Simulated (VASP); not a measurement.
# TiPt₃: convergence, band structure

TiPt₃, Pm-3m (no. 221), 4 atoms in the cell. LDA; PAW potentials Pt, Ti_sv (LDA set). VASP 6.6.1.

Wanted: band energies at the path's corners within 0.1 eV.

What the run is for: bands; Route: KPOINTS_OPT.

Caution: the series after EDIFF ran at its loose choice, so their scatter is partly unfinished convergence.

Band energies at the path's corners: the two highest filled and two next bands alone, counted from the Fermi level of the mesh, whose own shifts they hold.

POSCAR:
```
TiPt3
1.0
    3.8970000000      0.0000000000      0.0000000000
    0.0000000000      3.8970000000      0.0000000000
    0.0000000000      0.0000000000      3.8970000000
Pt Ti
3 1
Direct
    0.5000000000      0.5000000000      0.0000000000
    0.5000000000      0.0000000000      0.5000000000
    0.0000000000      0.5000000000      0.5000000000
    0.0000000000      0.0000000000      0.0000000000
```

The series start from Plane-wave cutoff (eV): 320; Smearing width (eV): 0.1; k-point mesh: 8 × 8 × 8; Electronic threshold (eV): 1e-6; Bands in all (NBANDS): 38; Highest l that the mixer handles (LMAXMIX): 4. Each series keeps the choices made before it, and each single choice may use up half of a tolerance.

## Plane-wave cutoff (eV)

| Plane-wave cutoff (eV) | Band energies at the path's corners, largest deviation (eV) | Time (s) |
|---|---|---|
| 220 | 0.05 | 34 |
| 280 | 0.01 | 40 |
| 320 | 0.01 | 43 |
| 360 | 0.00 | 46 |
| 440 | 0.00 | 88 |
| 550 (reference) | 0.00 | 122 |

Chosen: 220, the loosest value from which every tighter one stays within half of the tolerance.

## Smearing width (eV)

| Smearing width (eV) | Band energies at the path's corners, largest deviation (eV) |
|---|---|
| 0.4 | 0.04 |
| 0.3 | 0.02 |
| 0.2 | 0.01 |
| 0.15 | 0.01 |
| 0.1 | 0.00 |
| 0.05 (reference) | 0.00 |

Chosen: 0.4.

These runs use the 8 × 8 × 8 mesh, and narrower widths need denser meshes.

## k-point mesh

| k-point mesh | Band energies at the path's corners, largest deviation (eV) | Time (s) |
|---|---|---|
| 3 × 3 × 3 | 0.15 | 17 |
| 4 × 4 × 4 | 0.03 | 20 |
| 5 × 5 × 5 | 0.03 | 20 |
| 6 × 6 × 6 | 0.02 | 26 |
| 8 × 8 × 8 | 0.02 | 33 |
| 9 × 9 × 9 | 0.01 | 30 |
| 11 × 11 × 11 (reference) | 0.00 | 38 |

Chosen: 4 × 4 × 4.

## Electronic threshold (eV)

| Electronic threshold (eV) | Band energies at the path's corners, largest deviation (eV) | Time (s) |
|---|---|---|
| 0.001 | 0.00 | 16 |
| 0.0001 | 0.00 | 17 |
| 1e-5 | 0.00 | 19 |
| 1e-6 | 0.00 | 20 |
| 1e-7 (reference) | 0.00 | 22 |

Chosen: 0.001.

## Bands in all (NBANDS)

| Bands in all (NBANDS) | Band energies at the path's corners, largest deviation (eV) | Time (s) |
|---|---|---|
| 26 | 0.00 | 12 |
| 27 | 0.00 | 13 |
| 28 | 0.00 | 13 |
| 30 | 0.00 | 13 |
| 38 | 0.00 | 16 |
| 48 (reference) | 0.00 | 19 |

Chosen: 26.

## Highest l that the mixer handles (LMAXMIX)

| Highest l that the mixer handles (LMAXMIX) | Band energies at the path's corners, largest deviation (eV) | Time (s) |
|---|---|---|
| 4 | 0.00 | 12 |
| 2 | 0.00 | 12 |
| 6 | 0.00 | 12 |

Chosen: 4; no other choice that stays within half of the tolerance saves 30 % of the time.

## All choices together

| Input | Band energies at the path's corners, largest deviation (eV) | Time (s) |
|---|---|---|
| the program's defaults (naive) | 0.03 | 9.8 |
| chosen settings | 0.06 | 12 |
| reference settings throughout | 0.00 | 202 |

The tolerance is met.

## The input

INCAR:
```
GGA = CA ; ISMEAR = 1
SIGMA = 0.4 ; LWAVE = F
LCHARG = F ; NBANDS = 26
PREC = Accurate ; LASPH = T
LREAL = F ; ALGO = Normal
EDIFF = 0.001 ; NELM = 120
GGA_COMPAT = F ; ENCUT = 220
LMAXMIX = 4
```

KPOINTS:
```
Automatic mesh
0
Gamma
  4 4 4
  0 0 0
```

KPOINTS_OPT:
```
path GXMGRX,MR
12
line-mode
reciprocal
 0.0000000000  0.0000000000  0.0000000000  G
 0.0000000000  0.5000000000  0.0000000000  X

 0.0000000000  0.5000000000  0.0000000000  X
 0.5000000000  0.5000000000  0.0000000000  M

 0.5000000000  0.5000000000  0.0000000000  M
 0.0000000000  0.0000000000  0.0000000000  G

 0.0000000000  0.0000000000  0.0000000000  G
 0.5000000000  0.5000000000  0.5000000000  R

 0.5000000000  0.5000000000  0.5000000000  R
 0.0000000000  0.5000000000  0.0000000000  X

 0.5000000000  0.5000000000  0.0000000000  M
 0.5000000000  0.5000000000  0.5000000000  R
```

Commands:
```
cat potpaw_LDA.64/Pt/POTCAR potpaw_LDA.64/Ti_sv/POTCAR > POTCAR
mpirun -np 1 vasp_std > vasp.out
```

The naive input happens to agree within the tolerance here, in 9.8 s.

Limits: Spin-orbit coupling is off, though it shifts bands of the heavy elements by a tenth of an eV or more.

The chosen input took VASP 6.6.1 12 s on 1 core (Intel Xeon Platinum 8124M @ 3.00GHz (Skylake/Cascade Lake)), a shared host.

## An input that fails: tetrahedra on too few k points

VASP's message: IBZKPT: tetrahedron method fails for NKPT<4. NKPT = 1.

k mesh: 8 × 8 × 8 becomes 1 × 1 × 1.

Changes against the starting input:
```
- ISMEAR = 1
- NELM = 120
+ ISMEAR = -5
+ NELM = 68
```
